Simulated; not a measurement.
## EuAl$_{2}$Si$_{2}$: relaxation

The input file (plane waves):

```yaml
crystal:
  lattice:
    - [2.255681, 3.814214, -0.045283]
    - [-2.021227, 3.678852, -0.029649]
    - [-0.027157, -0.075148, 7.046256]
  atoms:
    - { symbol: Eu, position: [0.045528, 0.014108, 0.014951] }
    - { symbol: Si, position: [0.362856, 0.342527, 0.296552] }
    - { symbol: Si, position: [0.660475, 0.710126, 0.737005] }
    - { symbol: Al, position: [0.311073, 0.355416, 0.640147] }
    - { symbol: Al, position: [0.677956, 0.669577, 0.366102] }
kpoints:
  mp_grid: { grid: [5, 5, 3], shift: [0.5, 0.0, 0.5] }
magnetization:
  spin_polarized: true
scf:
  occupations: { method: fermi_dirac, width: 0.0579 }
  lower_state_search: "off"
hamiltonian:
  pseudopotentials: { kind: paw }
  xc: r2scan
basis:
  ecutwfc: 500
  fft_grid_basis: typed
relax:
  max_steps: 80
  cell: { p_target: 0.0 }
output:
  forces: true
  stress: true
  eigenvalues: true
  bader: false
  populations: true
  elf: true
  write_potential: true
  volumetric_format: npy
  dos:
    e_range: [-12, 8]
    de: 0.05
    projected: { site_lists: { Al: [Al], Eu: [Eu], Si: [Si] } }
checkpoint:
  read: saved_state
```

The command:

```bash
dft run input.yaml --threads 2 --pin off --max-ram 4096MiB --backend cpu --events-out ev --progress --plain --runs-dir out
```

Origin of the cell: a cell with some sites substituted, so it need not be a known compound.

The saved state is a converged single point of the same cell, with its larger moments on Eu1 up.

Output (shortened):

```
SCF iter   1: F=-11140.763257 eV  HF=-11140.334874 eV  Δρ=7.00e-3  dr2=2.08e-3  dr2_τ=3.76e-3  dr2_m=4.30e-2  M=6.903 μB ∫|m|=7.171 μB
SCF iter   2: F=-11140.770987 eV  HF=-11140.493860 eV  Δρ=5.05e-3  dr2=2.01e-3  dr2_τ=4.18e-3  dr2_m=2.16e-2  M=6.918 μB ∫|m|=7.179 μB
SCF iter   3: F=-11140.701419 eV  HF=-11140.743442 eV  Δρ=7.87e-3  dr2=7.61e-2  dr2_τ=6.14e-4  dr2_m=1.78e-2  M=6.869 μB ∫|m|=7.109 μB  defer=1  recentre
SCF iter   4: F=-11140.779940 eV  HF=-11140.749866 eV  Δρ=1.46e-3  dr2=2.20e-4  dr2_τ=4.24e-4  dr2_m=1.83e-3  M=6.912 μB ∫|m|=7.165 μB  defer=22
SCF iter   5: F=-11140.781211 eV  HF=-11140.781106 eV  Δρ=9.56e-5  dr2=1.68e-5  dr2_τ=6.68e-7  dr2_m=3.44e-6  M=6.915 μB ∫|m|=7.168 μB  defer=54
SCF iter   6: F=-11140.781229 eV  HF=-11140.781219 eV  Δρ=4.65e-5  dr2=5.85e-6  dr2_τ=7.35e-8  dr2_m=5.65e-7  M=6.915 μB ∫|m|=7.168 μB  defer=54
SCF iter   7: F=-11140.781232 eV  HF=-11140.781232 eV  Δρ=3.19e-5  dr2=1.51e-6  dr2_τ=2.98e-9  dr2_m=2.68e-7  M=6.915 μB ∫|m|=7.168 μB  defer=54
SCF iter   8: F=-11140.781233 eV  HF=-11140.781233 eV  Δρ=7.50e-6  dr2=1.19e-7  dr2_τ=2.44e-10  dr2_m=1.47e-8  M=6.915 μB ∫|m|=7.168 μB  defer=54
SCF iter   9: F=-11140.781233 eV  HF=-11140.781233 eV  Δρ=3.54e-6  dr2=3.01e-8  dr2_τ=4.06e-11  dr2_m=2.97e-9  M=6.915 μB ∫|m|=7.168 μB
relax step   1: F+E_penalty+E_count = -11140.781233 eV  Δ(F+E_penalty+E_count) = +0.000e0 eV  max|allowed force component| = 1.102e0 eV/Å  Δτ_max = 0.0000 Å  P = -1.639 GPa  Ω = 112.781 Å³  ( […]
relax step   2: F+E_penalty+E_count = -11141.169389 eV  Δ(F+E_penalty+E_count) = -3.882e-1 eV  max|allowed force component| = 3.804e-1 eV/Å  Δτ_max = 0.1167 Å  P = +0.145 GPa  Ω = 107.237 Å³ […]
relax step   3: F+E_penalty+E_count = -11141.201622 eV  Δ(F+E_penalty+E_count) = -3.223e-2 eV  max|allowed force component| = 9.861e-2 eV/Å  Δτ_max = 0.0741 Å  P = +0.562 GPa  Ω = 106.474 Å³ […]
relax step   4: F+E_penalty+E_count = -11141.214036 eV  Δ(F+E_penalty+E_count) = -1.241e-2 eV  max|allowed force component| = 4.042e-2 eV/Å  Δτ_max = 0.0229 Å  P = +0.121 GPa  Ω = 107.180 Å³ […]
relax step   5: F+E_penalty+E_count = -11141.214587 eV  Δ(F+E_penalty+E_count) = -5.506e-4 eV  max|allowed force component| = 9.897e-3 eV/Å  Δτ_max = 0.0058 Å  P = -0.055 GPa  Ω = 107.396 Å³ […]
relax step   6: F+E_penalty+E_count = -11141.214635 eV  Δ(F+E_penalty+E_count) = -4.862e-5 eV  max|allowed force component| = 2.356e-3 eV/Å  Δτ_max = 0.0017 Å  P = +0.009 GPa  Ω = 107.321 Å³ […]
relax step   7: F+E_penalty+E_count = -11141.213973 eV  Δ(F+E_penalty+E_count) = +6.624e-4 eV  max|allowed force component| = 2.458e-3 eV/Å  Δτ_max = 0.0000 Å  P = +0.004 GPa  Ω = 107.321 Å³  stress off target by 6.45e-3 GPa […]
SCF 7 converged in 8 iterations: F = -11141.213973 eV  dr2 = 8.42e-12
basis re-selected at this cell: Δ(F+E_penalty+E_count) = +6.624e-4 eV, ΔP = -0.005 GPa vs the last step (what re-selecting the basis moved, of the pressure what is left beyond the Pulay corre […]
SCF converged after 8 iterations
Magnetization: 6.9321 μB (18.9661 up, 12.0339 down)
Absolute magnetization: 7.1712 μB (∫|ρ↑−ρ↓|, with the PAW one-centre terms)
Spin contamination: 0.0463 ħ² per cell (⟨S²⟩ above its minimum at these occupations)
Per-site moments (μB) at R_I (Å): [(6.757564, 1.263223), (-0.030175, 1.036899), (-0.030171, 1.036931), (-0.006425, 1.036931), (-0.006431, 1.036899)]
Free energy (F): -11141.213973 eV
Harris-Foulkes:  -11141.213973 eV  (|F-HF|=1.82e-12)
Internal energy: -11141.193145 eV  (E = F + TS)
E sigma→0 (E₀):  -11141.203559 eV
Entropy (-TS):   -0.020828 eV (-4.166 meV/atom)
Fermi energy:    8.410553 eV
--- Per-component energies (eV) ---
  E_band       = -14.482914
  E_kinetic    = 481.026491
  E_local      = -2643.629908  (includes V_loc(G=0)·N_el)
  E_nonlocal   = 537.069202
  E_hartree    = 1104.523139
  E_xc         = -348.950158
  E_vxc        = -388.772307  (∫ρ·V_xc dr)
  E_paw        = -8389.821009  (= ΣΔE_a)
  E_vpaw       = -228.391550  (= ΣTr[D̂ρ^β])
  E_aug_tail   = 0.000008  (compensation charges beyond the density's cutoff)
  E_vtau       = 19.168873  (kinetic-family band-sum trace: ∫τ·v_τ [+ j·A + Jᵃ·Aᵃ] dr)
  E_ewald      = -1881.418572
  E_core_change = 0.007661  (= ΣΔE_core)
  E_smearing   = -0.020828  (= −TS)
  Σ components = -11141.213973   (vs F -11141.213973, Δ=0.00e0)
--- Forces (eV/Å), atoms counted from 1 ---
  atom   1  Eu     0.000391     0.000007     0.000444
  atom   2  Si    -0.001489     0.000673    -0.001512
  atom   3  Si     0.001268     0.001016     0.002448
  atom   4  Al    -0.000054    -0.000128    -0.001244
  atom   5  Al    -0.000108    -0.001563    -0.000185
  max |Σ_I F_I| component: 4.83e-5 eV/Å
--- Stress (GPa, compression-positive) ---
        0.003764       0.001641      -0.000930
        0.001641       0.003698       0.000143
       -0.000931       0.000145       0.006025
  P = ⅓ Tr σ = 0.0045 GPa (0.045 kbar)
--- Relaxed structure (6 steps of the walk, 6 accepted, 1 SCFs on fresh bases) ---
  F+E_penalty+E_count = -11141.213973 eV   max|allowed force component| = 2.458e-3 eV/Å   (the final SCF, on the basis selected at the relaxed cell)
  cell:  # Å, volume = 107.3214 Å³
    - [2.050421, 3.615875, -0.005803]
    - [-2.106324, 3.646698, 0.000309]
    - [-0.009728, -0.006391, 7.110470]
  atoms:
    - { symbol: Eu, position: [0.011553, 0.018365, 0.010943] }
    - { symbol: Si, position: [0.344935, 0.351657, 0.279253] }
    - { symbol: Si, position: [0.678212, 0.685023, 0.742640] }
    - { symbol: Al, position: [0.349504, 0.349379, 0.641316] }
    - { symbol: Al, position: [0.673683, 0.687331, 0.380606] }
--- Löwdin populations: 5 sites ---
  site symbol       q [e]    m [muB]
     0     Eu     16.8357     7.0185
     1     Si      4.3540    -0.0573
     2     Si      4.3540    -0.0573
     3     Al      2.6569     0.0086
     4     Al      2.6569     0.0085
  spilling = 0.004594 (of n_electrons = 31.000000)
```

Before:

Space group P1 (No. 1); the run's cell has a = 4.432 Å, b = 4.198 Å, c = 7.047 Å, α = 90.83°, β = 91.22°, γ = 59.38°. Shortest distances: Al–Si 2.43 Å, Al–Al 3.07 Å, Eu–Si 3.08 Å, Al–Eu 3.43 Å.

The relaxed structure.

Space group C2/m (No. 12); the run's cell has a = 4.157 Å, b = 4.211 Å, c = 7.110 Å, α = 90.00°, β = 90.16°, γ = 59.57°. Shortest distances: Al–Si 2.51 Å, Al–Al 3.04 Å, Eu–Si 3.06 Å, Al–Eu 3.54 Å.

- Free energy lowered by: 86.5 meV/atom
- Volume change: -4.84 %
- Final pressure: 0.00 GPa
- Relaxation steps listed: 7
- Site moments at the end (small spheres, which read low): Eu1 +6.8 μB
- Total moment: 6.93 μB

Caveats: f shells without a U or exact exchange are poorly placed; no spin-orbit coupling, though heavy elements are present; the k mesh is coarse if the cell is a metal; the magnetic state was chosen at the start cell and may not be the lowest after relaxing.

Time: 6.1 min on 2 threads of Arm Neoverse V1 (shared host), peak memory 0.74 GiB, from a saved density.
